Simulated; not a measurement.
# BaSi2: a closer look at a trial structure, part 4 of 4

Aim: for this structure of BaSi2, see whether it has a gap, which orbitals make up the states near it and how charge is shared, tighten the relaxation, test it by its phonons and get its elastic tensor.

DFT PBE, scalar-relativistic, plane waves, PAW.

## (6) Elastic constants, atoms relaxed

Contents of input.yaml:

```yaml
crystal:
  lattice:
    - [4.0789245971, 0.0, 0.0]
    - [-2.0394622986, 3.5324523212, 0.0]
    - [0.0, 0.0, 5.3094684975]
  atoms:
    - { symbol: Ba, position: [0.0, 0.0, 0.0] }
    - { symbol: Si, position: [0.3333333333, 0.6666666667, 0.4396495448] }
    - { symbol: Si, position: [0.6666666667, 0.3333333333, 0.5603504552] }
basis:
  ecutwfc: 420
kpoints:
  mp_grid: { grid: [12, 12, 10] }
hamiltonian:
  xc: pbe
scf:
  occupations: { method: fermi_dirac, width: 0.15 }
output:
  forces: true
  stress: true
  eigenvalues: true
elastic:
  mode: relaxed_ion
  amplitude: 0.005
  stencil: two_point
```

Started as:

```console
$ dft run input.yaml --threads 1 --pin off --max-ram 2048MiB --backend cpu --events-out ev --progress --plain --runs-dir out
```

What it wrote:

```text
Warning: RAYON_NUM_THREADS=1 ignored (pool sized by the plan → 1); use --threads N
band count auto-derived: 14 (N_el = 18.0; filled up to band 9; 13 by the electrons, moments and atoms)
Engine: dft, aarch64-unknown-linux-gnu
Pseudopotentials: kind: paw
Pseudopotential: Ba, paw, valence charge 10, recommended cutoff 420 eV (normal), Ba.paw
Pseudopotential: Si, paw, valence charge 4, recommended cutoff 420 eV (normal), Si.paw
Functional definition: PBE
  parameter kappa = 0.804
  parameter beta = 0.06672455060314922
  exchange = pbe_x(kappa = kappa, mu = beta*pi^2/3)
  correlation = pbe_c(beta = beta)
Crystal: 3 atoms, lattice volume = 76.502 Å³
Basis set: ecut = 420 eV, 1457 PW (Γ), exchange–correlation on 60×60×72 points (8 copies of the dense FFT grid, shifted against one another)
Bands: 14, of which v1, the nominal top of the filled ones, is band 9 counted from 1 (8 counted from 0)
Symmetry: 12 space group operations
Space group: P-3m1 (ITA 164), of the structure as read, at distance tolerance 4.2e-5 Å
k-points: 162 of 1440
Non-local potential: Ba, projectors of the file, l = 0: 3, l = 1: 2, l = 2: 2, l = 3: 2
Non-local potential: Si, projectors of the file, l = 0: 2, l = 1: 2, l = 2: 2
PAW form: soft (Blöchl's): semilocal exchange-correlation on the pseudo side does not see the compensation charge
PAW one-centre angular grid: Ba, 194 points (default); XC on 64 Gauss nodes
PAW one-centre angular grid: Si, 110 points (default); XC on 64 Gauss nodes
Initial density: superposition of atomic densities (neutral atoms: chi_scale 0, normalization atom), corrected by the library's trained network
Initial wavefunctions: pseudopotential atomic-orbital guess
Functional: x = pbe(κ = 0.804, μ = 0.2195149727645171), c = pbe(β = 0.06672455060314922)
SCF iter   1: F=—  HF=-7222.308106 eV  |F-HF|=—  |Δ(HF+E_count)|=         —  Δρ=2.31e-3  dr2=9.68e-3  ethr=1.77e-3  ⟨swp⟩=6.9  Hψ=16032  notcnv=0
preconditioner: auto → Kerker (q_TF=auto, 2.144 Å⁻¹)  [metal: Δε(μ)=0.017 eV  Ē_g=10.267 eV  σ=0.150 eV  W_gap=0.03  n_scr=20 (ndim 8)  ℏωp=17.0 eV  f_vac=0.000  D(μ)=1.03/eV (n_scr^D=2)]
SCF iter   2: F=—  HF=-7222.306433 eV  |F-HF|=—  |Δ(HF+E_count)|=   1.67e-3  Δρ=1.48e-3  dr2=4.21e-3  ethr=5.38e-5  ⟨swp⟩=1.2  Hψ=3801  notcnv=0
SCF iter   3: F=—  HF=-7222.305526 eV  |F-HF|=—  |Δ(HF+E_count)|=   9.07e-4  Δρ=2.40e-4  dr2=5.20e-5  ethr=2.34e-5  ⟨swp⟩=2.0  Hψ=2874  notcnv=0
SCF iter   4: F=—  HF=-7222.305495 eV  |F-HF|=—  |Δ(HF+E_count)|=   3.15e-5  Δρ=9.85e-5  dr2=9.68e-6  ethr=2.89e-7  ⟨swp⟩=2.1  Hψ=3274  notcnv=0
SCF iter   5: F=—  HF=-7222.305494 eV  |F-HF|=—  |Δ(HF+E_count)|=   2.11e-7  Δρ=1.80e-5  dr2=6.21e-7  ethr=5.38e-8  ⟨swp⟩=2.3  Hψ=3656  notcnv=0
SCF iter   6: F=—  HF=-7222.305494 eV  |F-HF|=—  |Δ(HF+E_count)|=   3.28e-7  Δρ=4.54e-6  dr2=2.38e-8  ethr=3.45e-9  ⟨swp⟩=2.6  Hψ=3251  notcnv=0
SCF iter   7: F=—  HF=-7222.305494 eV  |F-HF|=—  |Δ(HF+E_count)|=   7.10e-9  Δρ=1.13e-6  dr2=1.80e-9  ethr=1.32e-10  ⟨swp⟩=2.8  Hψ=3857  notcnv=0
SCF iter   8: F=—  HF=-7222.305494 eV  |F-HF|=—  |Δ(HF+E_count)|=  3.27e-10  Δρ=1.75e-7  dr2=4.10e-11  ethr=1.00e-11  ⟨swp⟩=2.9  Hψ=3869  notcnv=0
SCF iter   9: F=—  HF=-7222.305494 eV  |F-HF|=—  |Δ(HF+E_count)|=  5.46e-12  Δρ=3.08e-8  dr2=8.14e-13  ethr=2.28e-13 (applied; sched 1.00e-12)  ⟨swp⟩=3.0  Hψ=3979  notcnv=0
SCF iter  10: F=-7222.305494 eV  HF=-7222.305494 eV  |F-HF|=9.09e-13  |Δ(HF+E_count)|=  1.82e-12  Δρ=4.73e-9  dr2=1.94e-14  ethr=1.00e-12  ⟨swp⟩=4.3  Hψ=7701  notcnv=0
the search or the solves at the SCF's close seem to have found levels that the self-consistency loop had missed (the run counts 1). By its estimate they hold 4.33e-10 electrons. The energies and the density leave them out; if the run goes on with those levels, later outputs use occupations computed again with them
SCF 1 converged in 10 iterations: F = -7222.305494 eV  dr2 = 1.94e-14
relax step   1: F+E_penalty+E_count = -7222.30549410 eV  Δ(F+E_penalty+E_count) = +0.000e0 eV  max|allowed force component| = 2.005e-4 eV/Å  Δτ_max = 0.0000 Å  (10 SCF iters, accepted)
Initial density: handed on by an earlier stage of this run
Initial wavefunctions: pseudopotential atomic-orbital guess (no wavefunctions were taken with the density)
iter 1 solved again at ethr=2.41e-7 eV; its pass at ethr=3.10e-3 eV (dr2=4.33e-5 eV) is discarded
SCF iter   1: F=—  HF=-7222.305518 eV  |F-HF|=—  |Δ(HF+E_count)|=         —  Δρ=5.01e-6  dr2=5.90e-8  ethr=2.41e-7  ⟨swp⟩=3.0  Hψ=22346  notcnv=0
preconditioner: auto → Kerker (q_TF=auto, 2.144 Å⁻¹)  [metal: Δε(μ)=0.046 eV  Ē_g=10.270 eV  σ=0.150 eV  W_gap=0.08  n_scr=20 (ndim 8)  ℏωp=17.0 eV  f_vac=0.000  D(μ)=1.06/eV (n_scr^D=2)]
SCF iter   2: F=—  HF=-7222.305494 eV  |F-HF|=—  |Δ(HF+E_count)|=   2.36e-5  Δρ=3.32e-6  dr2=2.76e-8  ethr=3.28e-10  ⟨swp⟩=2.0  Hψ=3770  notcnv=0
SCF iter   3: F=—  HF=-7222.305494 eV  |F-HF|=—  |Δ(HF+E_count)|=   7.83e-9  Δρ=1.21e-6  dr2=1.08e-9  ethr=1.54e-10  ⟨swp⟩=2.0  Hψ=2911  notcnv=0
SCF iter   4: F=—  HF=-7222.305494 eV  |F-HF|=—  |Δ(HF+E_count)|=  9.46e-11  Δρ=5.27e-7  dr2=1.60e-10  ethr=6.03e-12  ⟨swp⟩=2.4  Hψ=3285  notcnv=0
SCF iter   5: F=—  HF=-7222.305494 eV  |F-HF|=—  |Δ(HF+E_count)|=  7.28e-12  Δρ=6.55e-8  dr2=4.34e-12  ethr=8.90e-13 (applied; sched 1.00e-12)  ⟨swp⟩=2.2  Hψ=2985  notcnv=0
SCF iter   6: F=—  HF=-7222.305494 eV  |F-HF|=—  |Δ(HF+E_count)|=  9.09e-13  Δρ=2.35e-8  dr2=3.55e-13  ethr=2.41e-14 (applied; sched 1.00e-12)  ⟨swp⟩=2.6  Hψ=3499  notcnv=0
SCF iter   7: F=-7222.305494 eV  HF=-7222.305494 eV  |F-HF|=7.28e-12  |Δ(HF+E_count)|=  5.46e-12  Δρ=4.58e-9  dr2=1.26e-14  ethr=1.00e-12  ⟨swp⟩=4.1  Hψ=7440  notcnv=0
SCF 2 converged in 7 iterations: F = -7222.305494 eV  dr2 = 1.26e-14
relax step   2: F+E_penalty+E_count = -7222.30549411 eV  Δ(F+E_penalty+E_count) = -6.884e-9 eV  max|allowed force component| = 1.150e-4 eV/Å  Δτ_max = 0.0000 Å  (7 SCF iters, accepted)
Initial wavefunctions: those handed on with the density
iter 1 solved again at ethr=4.95e-12 eV; its pass at ethr=3.10e-3 eV (dr2=8.92e-10 eV) is discarded
SCF iter   1: F=—  HF=-7222.305516 eV  |F-HF|=—  |Δ(HF+E_count)|=         —  Δρ=1.30e-6  dr2=1.09e-9  ethr=4.95e-12  ⟨swp⟩=3.0  Hψ=16366  notcnv=0
SCF iter   2: F=—  HF=-7222.305494 eV  |F-HF|=—  |Δ(HF+E_count)|=   2.22e-5  Δρ=8.39e-7  dr2=8.36e-10  ethr=4.95e-12  ⟨swp⟩=3.0  Hψ=4702  notcnv=0
SCF iter   3: F=—  HF=-7222.305494 eV  |F-HF|=—  |Δ(HF+E_count)|=  8.19e-11  Δρ=4.63e-7  dr2=2.61e-10  ethr=4.64e-12  ⟨swp⟩=1.0  Hψ=2268  notcnv=0
SCF iter   4: F=—  HF=-7222.305494 eV  |F-HF|=—  |Δ(HF+E_count)|=  2.00e-11  Δρ=8.08e-8  dr2=4.11e-12  ethr=1.45e-12  ⟨swp⟩=2.1  Hψ=2860  notcnv=0
SCF iter   5: F=—  HF=-7222.305494 eV  |F-HF|=—  |Δ(HF+E_count)|=  7.28e-12  Δρ=3.65e-8  dr2=8.30e-13  ethr=2.28e-14 (applied; sched 1.00e-12)  ⟨swp⟩=2.5  Hψ=3212  notcnv=0
SCF iter   6: F=—  HF=-7222.305494 eV  |F-HF|=—  |Δ(HF+E_count)|=  2.73e-12  Δρ=1.74e-8  dr2=1.86e-13  ethr=4.61e-15 (applied; sched 1.00e-12)  ⟨swp⟩=1.1  Hψ=2331  notcnv=0
SCF iter   7: F=-7222.305494 eV  HF=-7222.305494 eV  |F-HF|=0.00e0  |Δ(HF+E_count)|=    0.00e0  Δρ=8.13e-9  dr2=3.91e-14  ethr=1.00e-12  ⟨swp⟩=4.0  Hψ=6506  notcnv=0
SCF 3 converged in 7 iterations: F = -7222.305494 eV  dr2 = 3.91e-14
relax step   3: F+E_penalty+E_count = -7222.30549411 eV  Δ(F+E_penalty+E_count) = -3.381e-9 eV  max|allowed force component| = 5.420e-8 eV/Å  Δτ_max = 0.0000 Å  (7 SCF iters, accepted)
[... from here on, the SCF cycles and remarks between the steps are left out ...]
relax step   1: F+E_penalty+E_count = -7222.30482882 eV  Δ(F+E_penalty+E_count) = +0.000e0 eV  max|allowed force component| = 2.061e-2 eV/Å  Δτ_max = 0.0000 Å  (10 SCF iters, accepted)
relax step   2: F+E_penalty+E_count = -7222.30484781 eV  Δ(F+E_penalty+E_count) = -1.899e-5 eV  max|allowed force component| = 1.121e-2 eV/Å  Δτ_max = 0.0020 Å  (7 SCF iters, accepted)
relax step   3: F+E_penalty+E_count = -7222.30485554 eV  Δ(F+E_penalty+E_count) = -7.725e-6 eV  max|allowed force component| = 2.148e-5 eV/Å  Δτ_max = 0.0007 Å  (7 SCF iters, accepted)
relax step   1: F+E_penalty+E_count = -7222.30485117 eV  Δ(F+E_penalty+E_count) = +0.000e0 eV  max|allowed force component| = 1.964e-2 eV/Å  Δτ_max = 0.0000 Å  (10 SCF iters, accepted)
relax step   2: F+E_penalty+E_count = -7222.30487658 eV  Δ(F+E_penalty+E_count) = -2.541e-5 eV  max|allowed force component| = 7.645e-4 eV/Å  Δτ_max = 0.0013 Å  (7 SCF iters, accepted)
relax step   3: F+E_penalty+E_count = -7222.30487666 eV  Δ(F+E_penalty+E_count) = -7.808e-8 eV  max|allowed force component| = 5.302e-6 eV/Å  Δτ_max = 0.0001 Å  (7 SCF iters, accepted)
relax step   1: F+E_penalty+E_count = -7222.30499555 eV  Δ(F+E_penalty+E_count) = +0.000e0 eV  max|allowed force component| = 1.557e-2 eV/Å  Δτ_max = 0.0000 Å  (10 SCF iters, accepted)
relax step   2: F+E_penalty+E_count = -7222.30505848 eV  Δ(F+E_penalty+E_count) = -6.293e-5 eV  max|allowed force component| = 3.562e-4 eV/Å  Δτ_max = 0.0040 Å  (8 SCF iters, accepted)
relax step   3: F+E_penalty+E_count = -7222.30505852 eV  Δ(F+E_penalty+E_count) = -3.377e-8 eV  max|allowed force component| = 6.986e-6 eV/Å  Δτ_max = 0.0001 Å  (7 SCF iters, accepted)
relax step   1: F+E_penalty+E_count = -7222.30501354 eV  Δ(F+E_penalty+E_count) = +0.000e0 eV  max|allowed force component| = 1.533e-2 eV/Å  Δτ_max = 0.0000 Å  (10 SCF iters, accepted)
relax step   2: F+E_penalty+E_count = -7222.30507236 eV  Δ(F+E_penalty+E_count) = -5.881e-5 eV  max|allowed force component| = 1.042e-3 eV/Å  Δτ_max = 0.0041 Å  (8 SCF iters, accepted)
relax step   3: F+E_penalty+E_count = -7222.30507262 eV  Δ(F+E_penalty+E_count) = -2.659e-7 eV  max|allowed force component| = 1.890e-5 eV/Å  Δτ_max = 0.0003 Å  (7 SCF iters, accepted)
relax step   1: F+E_penalty+E_count = -7222.30520658 eV  Δ(F+E_penalty+E_count) = +0.000e0 eV  max|allowed force component| = 1.064e-2 eV/Å  Δτ_max = 0.0000 Å  (9 SCF iters, accepted)
relax step   2: F+E_penalty+E_count = -7222.30521189 eV  Δ(F+E_penalty+E_count) = -5.310e-6 eV  max|allowed force component| = 5.288e-3 eV/Å  Δτ_max = 0.0010 Å  (7 SCF iters, accepted)
relax step   3: F+E_penalty+E_count = -7222.30521364 eV  Δ(F+E_penalty+E_count) = -1.744e-6 eV  max|allowed force component| = 5.977e-6 eV/Å  Δτ_max = 0.0003 Å  (6 SCF iters, accepted)
relax step   1: F+E_penalty+E_count = -7222.30520802 eV  Δ(F+E_penalty+E_count) = +0.000e0 eV  max|allowed force component| = 1.074e-2 eV/Å  Δτ_max = 0.0000 Å  (9 SCF iters, accepted)
relax step   2: F+E_penalty+E_count = -7222.30521529 eV  Δ(F+E_penalty+E_count) = -7.266e-6 eV  max|allowed force component| = 9.928e-5 eV/Å  Δτ_max = 0.0007 Å  (7 SCF iters, accepted)
SCF iter   1: F=—  HF=-7222.305237 eV  |F-HF|=—  |Δ(HF+E_count)|=         —  Δρ=1.10e-6  dr2=6.24e-10  ethr=3.45e-11  ⟨swp⟩=8.8  Hψ=37920  notcnv=0
SCF iter   2: F=—  HF=-7222.305215 eV  |F-HF|=—  |Δ(HF+E_count)|=   2.22e-5  Δρ=6.26e-7  dr2=4.00e-10  ethr=3.47e-12  ⟨swp⟩=3.0  Hψ=14751  notcnv=0
SCF iter   3: F=—  HF=-7222.305215 eV  |F-HF|=—  |Δ(HF+E_count)|=  2.09e-11  Δρ=4.27e-7  dr2=1.92e-10  ethr=2.22e-12  ⟨swp⟩=1.0  Hψ=5572  notcnv=0
SCF iter   4: F=—  HF=-7222.305215 eV  |F-HF|=—  |Δ(HF+E_count)|=  2.09e-11  Δρ=6.92e-8  dr2=2.55e-12  ethr=1.07e-12  ⟨swp⟩=2.0  Hψ=7070  notcnv=0
SCF iter   5: F=—  HF=-7222.305215 eV  |F-HF|=—  |Δ(HF+E_count)|=  2.73e-12  Δρ=3.28e-8  dr2=6.11e-13  ethr=1.42e-14 (applied; sched 1.00e-12)  ⟨swp⟩=2.4  Hψ=7586  notcnv=0
SCF iter   6: F=—  HF=-7222.305215 eV  |F-HF|=—  |Δ(HF+E_count)|=  3.64e-12  Δρ=1.49e-8  dr2=1.43e-13  ethr=3.39e-15 (applied; sched 1.00e-12)  ⟨swp⟩=1.0  Hψ=5572  notcnv=0
SCF iter   7: F=-7222.305215 eV  HF=-7222.305215 eV  |F-HF|=0.00e0  |Δ(HF+E_count)|=  3.64e-12  Δρ=6.63e-9  dr2=2.63e-14  ethr=1.00e-12  ⟨swp⟩=4.0  Hψ=15780  notcnv=0
SCF 27 converged in 7 iterations: F = -7222.305215 eV  dr2 = 2.63e-14
relax step   3: F+E_penalty+E_count = -7222.30521529 eV  Δ(F+E_penalty+E_count) = -1.619e-9 eV  max|allowed force component| = 2.575e-7 eV/Å  Δτ_max = 0.0000 Å  (7 SCF iters, accepted)
iter 1 solved again at ethr=2.95e-12 eV; its pass at ethr=3.10e-3 eV (dr2=5.32e-10 eV) is discarded
SCF iter   1: F=—  HF=-7222.305237 eV  |F-HF|=—  |Δ(HF+E_count)|=         —  Δρ=1.04e-6  dr2=6.25e-10  ethr=2.95e-12  ⟨swp⟩=2.0  Hψ=38737  notcnv=0
SCF iter   2: F=—  HF=-7222.305215 eV  |F-HF|=—  |Δ(HF+E_count)|=   2.22e-5  Δρ=4.42e-7  dr2=1.05e-10  ethr=2.95e-12  ⟨swp⟩=3.0  Hψ=11574  notcnv=0
SCF iter   3: F=—  HF=-7222.305215 eV  |F-HF|=—  |Δ(HF+E_count)|=  1.00e-11  Δρ=3.06e-7  dr2=5.12e-11  ethr=5.84e-13 (applied; sched 1.00e-12)  ⟨swp⟩=1.0  Hψ=5572  notcnv=0
SCF iter   4: F=—  HF=-7222.305215 eV  |F-HF|=—  |Δ(HF+E_count)|=  5.46e-12  Δρ=1.64e-7  dr2=1.57e-11  ethr=2.84e-13 (applied; sched 1.00e-12)  ⟨swp⟩=1.0  Hψ=5572  notcnv=0
SCF iter   5: F=—  HF=-7222.305215 eV  |F-HF|=—  |Δ(HF+E_count)|=  2.73e-12  Δρ=1.41e-7  dr2=1.17e-11  ethr=8.74e-14 (applied; sched 1.00e-12)  ⟨swp⟩=1.0  Hψ=5572  notcnv=0
SCF iter   6: F=—  HF=-7222.305215 eV  |F-HF|=—  |Δ(HF+E_count)|=  2.73e-12  Δρ=1.24e-7  dr2=8.98e-12  ethr=6.51e-14 (applied; sched 1.00e-12)  ⟨swp⟩=1.0  Hψ=5572  notcnv=0
SCF iter   7: F=—  HF=-7222.305215 eV  |F-HF|=—  |Δ(HF+E_count)|=  1.82e-12  Δρ=4.43e-8  dr2=1.11e-12  ethr=4.99e-14 (applied; sched 1.00e-12)  ⟨swp⟩=1.9  Hψ=6946  notcnv=0
SCF iter   8: F=-7222.305215 eV  HF=-7222.305215 eV  |F-HF|=9.09e-13  |Δ(HF+E_count)|=    0.00e0  Δρ=1.28e-8  dr2=8.62e-14  ethr=1.00e-12  ⟨swp⟩=2.9  Hψ=18891  notcnv=0
SCF 28 converged in 8 iterations: F = -7222.305215 eV  dr2 = 8.62e-14
SCF converged after 10 iterations
Free energy (F): -7222.305494 eV
Harris-Foulkes:  -7222.305494 eV  (|F-HF|=1.82e-12)
Internal energy: -7222.225646 eV  (E = F + TS)
E sigma→0 (E₀):  -7222.265570 eV
Entropy (-TS):   -0.079848 eV (-26.616 meV/atom)
Fermi energy:    8.760069 eV
--- Per-component energies (eV) ---
  E_band       = -20.958294
  E_kinetic    = 249.175859
  E_local      = -290.947625  (includes V_loc(G=0)·N_el)
  E_nonlocal   = 108.415825
  E_hartree    = 91.378789
  E_xc         = -278.994981
  E_vxc        = -229.969703  (∫ρ·V_xc dr)
  E_paw        = -6251.048744  (= ΣΔE_a)
  E_vpaw       = -40.390238  (= ΣTr[D̂ρ^β])
  E_aug_tail   = 0.000011  (compensation charges beyond the density's cutoff)
  E_ewald      = -850.204779
  E_smearing   = -0.079848  (= −TS)
  E_closure    = 0.000000  (closes the sum)
  Σ components = -7222.305494   (vs F -7222.305494, Δ=0.00e0)
--- Forces (eV/Å), atoms counted from 1 ---
  atom   1  Ba     0.00000000     0.00000000     0.00000000
  atom   2  Si    -0.00000000    -0.00000000    -0.00000002
  atom   3  Si     0.00000000     0.00000000     0.00000002
  max |Σ_I F_I| component: 9.25e-18 eV/Å
--- Stress (GPa, compression-positive) ---
       -0.000341       0.000000      -0.000000
        0.000000      -0.000341      -0.000000
       -0.000000      -0.000000       0.001882
  P = ⅓ Tr σ = 0.0004 GPa (0.004 kbar)
--- Band table (eV; the first three rows and the last of 162) ---
  k-point 0: bands = ["-19.0374", "-4.5229", "-3.9130", "-3.9130", "-2.1840", "5.8372", "6.8802", "6.8802", "7.6903", "8.8397", "10.6807", "10.6807", "12.1483", "12.1483"]
  k-point 1: bands = ["-19.0371", "-4.5776", "-3.9123", "-3.9123", "-2.0845", "5.6046", "6.8970", "6.8970", "7.9078", "8.8684", "10.5167", "10.5167", "12.0140", "12.0140"]
  k-point 2: bands = ["-19.0362", "-4.7059", "-3.9104", "-3.9104", "-1.8333", "5.1196", "6.9429", "6.9429", "8.3479", "8.9714", "10.1911", "10.1911", "11.6818", "11.6818"]
  k-point 161: bands = ["-18.9321", "-4.5456", "-4.5456", "-4.3700", "0.5930", "0.5930", "4.7028", "7.3617", "7.3617", "10.6995", "11.9384", "11.9384", "12.7705", "12.7705"]
--- Elastic constants: 3 strain directions × 2 members + reference (group order 12) ---
  dense FFT box of the reference and of every strained cell: 30×30×36
  strains applied: 11, 33, 23; error gains: componentwise 1.00 (the most a stress slope's error grows in a printed constant), spectral 1.41 (1 for all six strains in a standard setting)
  reference relaxed by the batch: 3 steps; max|allowed force component| 2.00e-4 eV/Å at the deck's positions, 5.42e-8 at the last accepted step, 1.56e-8 by the solve of record
  largest displacement 5.1e-5 Å; the constants are those of the deck's cell at these positions:
  atoms:
    - { symbol: Ba, position: [6.613919992991265e-36, 2.653286566428952e-36, 0.0] }
    - { symbol: Si, position: [0.3333333333333333, 0.6666666666666666, 0.4396591881103359] }
    - { symbol: Si, position: [0.6666666666666666, 0.3333333333333333, 0.5603408118896639] }
  C = ∂σ_k/∂η_j (tension-positive GPa; Voigt order 11 22 33 23 13 12):
       105.266     31.310     29.446    -18.174      0.000     -0.000
        31.310    105.266     29.446     18.174     -0.000     -0.000
        29.448     29.448     71.842     -0.000     -0.000     -0.000
       -18.173     18.173      0.000     46.939     -0.000     -0.000
         0.000     -0.000      0.000     -0.000     46.939    -18.173
         0.000      0.000      0.000     -0.000    -18.174     36.978
  reference stress σ⁰ (GPa):      0.000      0.000     -0.002      0.000      0.000     -0.000
  C* (energy form; C + prestress term) asymmetry max|C*_kj − C*_jk| = 1.328e-3 GPa — a small one proves nothing (zero by symmetry where the batch's group is 432, −43m or m−3m); a large one is finite-difference/SCF noise where every solve meets its electron count
  moduli (Voigt/Reuss/Hill, GPa): K = 51.42/49.72/50.57   G = 38.98/31.72/35.35   E = 86.01   ν = 0.217
  mechanically stable: yes (min eigenvalue of sym C = 23.12 GPa)
  strain η (Voigt 11):  stress-route row diagonal C_11 = 105.27 GPa, energy-path curvature d²(F+E_count+ΔE)/dδ²/Ω₀ = 105.26 GPa
         δ    σ_11 (GPa)             F (eV)   n_scf  n_hpsi   n_pw
    -5.000e-3      -0.5406       -7222.3048555       8  107886   1507   relax 3 steps, max|allowed force component| 2.15e-5 eV/Å
     5.000e-3       0.5120       -7222.3048767       8  108158   1517   relax 3 steps, max|allowed force component| 5.30e-6 eV/Å
  strain η (Voigt 33):  stress-route row diagonal C_33 = 71.84 GPa, energy-path curvature d²(F+E_count+ΔE)/dδ²/Ω₀ = 71.85 GPa
         δ    σ_33 (GPa)             F (eV)   n_scf  n_hpsi   n_pw
    -5.000e-3      -0.3643       -7222.3050585       9   45105   1503   relax 3 steps, max|allowed force component| 6.99e-6 eV/Å
     5.000e-3       0.3541       -7222.3050726       9   45109   1518   relax 3 steps, max|allowed force component| 1.89e-5 eV/Å
  strain η (Voigt 23):  stress-route row diagonal C_44 = 46.94 GPa, energy-path curvature d²(F+E_count+ΔE)/dδ²/Ω₀ = 46.94 GPa
         δ    σ_23 (GPa)             F (eV)   n_scf  n_hpsi   n_pw
    -5.000e-3      -0.2358       -7222.3052136       8  107629   1515   relax 3 steps, max|allowed force component| 5.98e-6 eV/Å
     5.000e-3       0.2336       -7222.3052153       8  108182   1515   relax 3 steps, max|allowed force component| 2.57e-7 eV/Å
```

It took 6.2 min on 1 thread of Arm Neoverse V2, shared host; peak memory 0.71 GiB.

What follows for a polycrystal (Hill averages; density 4.200 g/cm³):

| quantity | value |
| --- | --- |
| bulk modulus B | 50.6 GPa |
| shear modulus G | 35.4 GPa |
| B/G | 1.43 |
| universal anisotropy index | 1.18 |
| sound speeds v_l, v_t | 4823, 2901 m/s |
| Debye temperature Θ | 325 K |

Young's modulus by Cartesian direction:

| direction | E (GPa) |
| --- | --- |
| (1, 0, 0) | 78 |
| (0, 1, 0) | 78 |
| (0, 0, 1) | 59 |
| (1, 1, 0) | 78 |
| (1, 0, 1) | 82 |
| (0, 1, 1) | 112 |
| (1, 1, 1) | 68 |

## (7) Results

The summary covers parts 1 to 4.

```
                       quantity                   value
                            gap            none (metal)
      states at the Fermi level    0.90 per eV per cell
                  Bader charges    Ba +1.07, Si -0.53 e
highest frequency on the q mesh                393 cm⁻¹
              zero-point energy           35.0 meV/atom
             S and C_V at 300 K  3.98 and 2.76 k_B/atom
    C11, C12, C44 (relaxed-ion)         105, 31, 47 GPa
    C33, C13, C66 (relaxed-ion)          72, 29, 37 GPa
   B, G, E (Hill) (relaxed-ion)          51, 35, 86 GPa
    Poisson ratio (relaxed-ion)                    0.22
              Debye temperature                   325 K
```

What this shows: It comes out metallic. Bader charges reach 1.1 e, so charge transfer in this metal is strong. On the 2×2×1 q mesh all modes are real. The q mesh is coarse, so values between its points are rough. At 300 K the heat capacity has reached 92 % of the Dulong–Petit value, so most modes are already excited. The tensor is positive definite (least eigenvalue 23 GPa), so the crystal resists every homogeneous strain. By Pugh's rule of thumb B/G = 1.43 (under 1.75) points to a brittle solid; Young's modulus ranges from about 59 to 131 GPa with direction. In a metal such response values depend on mesh and smearing, which were not converged here.
